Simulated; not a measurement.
**O-17 NMR of the central transition in V₂O₅ under strain**

Cell: a measured structure from the Crystallography Open Database (COD), relaxed with PBE at fixed cell and then changed (z compressed by 1 %, ions relaxed).

```xyz
14
Lattice="3.5640 0.0000 0.0000 0.0000 11.5120 0.0000 0.0000 0.0000 4.3243" Properties=species:S:1:pos:R:3 pbc="T T T"
V     0.0000    9.8025    0.4904
V     0.0000    1.7095    0.4904
V     1.7820    4.0465    3.8339
V     1.7820    7.4655    3.8339
O     0.0000    9.8410    2.0748
O     0.0000    1.6710    2.0748
O     1.7820    4.0850    2.2495
O     1.7820    7.4270    2.2495
O     0.0000    7.8384    4.2979
O     0.0000    3.6736    4.2979
O     1.7820    2.0824    0.0264
O     1.7820    9.4296    0.0264
O     0.0000    0.0000    4.3333
O     1.7820    5.7560   -0.0090
```

Atom numbers follow the list; atoms alike are taken as one site, whose name carries the number of the first.

Method: Kohn–Sham DFT, PBE, plane waves and PAW, scalar-relativistic, 420 eV cutoff, Γ-centred 7×2×6 k-points, Fermi–Dirac smearing 0.02 eV.

O-17 has I = 5/2 and Q = -25.58 mb (Pyykkö 2018); at 28.2 T its Larmor frequency is ν₀ = 162.8 MHz. Only the quadrupole interaction is simulated: positions count from each site's isotropic chemical shift, and J coupling is left out, as are shift anisotropy and dipolar coupling, which fast spinning averages.

The O sites: O5 (atoms 5, 6, 7, 8; 1 V at 1.58 Å); O9 (atoms 9, 10, 11, 12; 3 V at 1.88–2.03 Å); O13 (atoms 13, 14; 2 V at 1.78 Å, angle 149°).

Fitted components of the simulated spectrum:

```tsv
component	|C_Q| (MHz)	η
A	0.729	0.69
B	3.18	0.69
C	3.71	0.00
```

(1) Which site most likely gives which component?

## Answers

(1) By the calculation, A is O5, B is O9, C is O13. At O13 V_zz points along the bisector of its two bonds (within 1°). Like point charges on the first shell alone (each adding as 1/d³) would give another order (O9 < O5 < O13): the covalent part of each bond and the atoms beyond the first shell count as well.

Cost: the run behind this (14 atoms in its input) needed 23 s (wall time) on 4 threads of Intel Xeon Platinum 8259CL (Skylake/Cascade Lake), with a peak memory of 0.85 GiB. Command: `dft run input.yaml --threads 4 --pin off --max-ram 8192MiB --backend cpu --events-out ev --progress --plain --runs-dir out`. The host was shared, so the time is rough. The program was a development build.
